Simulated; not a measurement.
Computed results, one entry a study.

```xyz
3
Lattice="0.000 2.422 2.422 2.422 -2.422 0.000 17.603 17.603 -17.603" Properties=species:S:1:pos:R:3 subject="A low-energy model for Te2Mo (1T sheet): bands, U and J" method="DFT, PBEsol, plane waves, PAW (and 1 further level or step)" program="unnamed code" settings_of_one_run="cutoff 420 eV, 12×12×1 k-mesh, smearing width 0.08 eV, default PAW, coordination {"Mo": "octahedral"}, magnetic state non-magnetic by constraint" cost="2 runs, 7.6 min in all on 4 threads of Arm Neoverse V1, shared host (the runs of this entry)" notes="The structure was relaxed with PBEsol. Limits: no spin-orbit coupling. The bands cross the Fermi level under this constraint, which need not be the crystal’s state: magnetic order, correlation or a lattice distortion may open a gap." mo_t2g_anion_p="U 3.44 eV, U′ 2.72 eV, J 0.34 eV, bare V 12.5 eV" method="constrained RPA on non-magnetic PBEsol, 6×6×1 mesh, static; search for lower states off"
Mo    5.584    5.584   -5.584
Te    8.277    5.855   -5.855
Te    5.313    5.313   -2.891
```

[Paths, hosts, dates, memory and timing lines, banners, echoed tables and standing remarks are left out of the program output.]

[Logs are printed without paths, hosts, clocks, repeated set-up lines and the standing remarks that a program may print on its own settings, such as how far it seeks lower states.]

[Runs of the session that timed out or met a known fault of the program may be left out.]

[Hosts, paths, dates, database ids (printed as entryN), source tags and the programs' standing remarks are cut or masked in the printed files.]
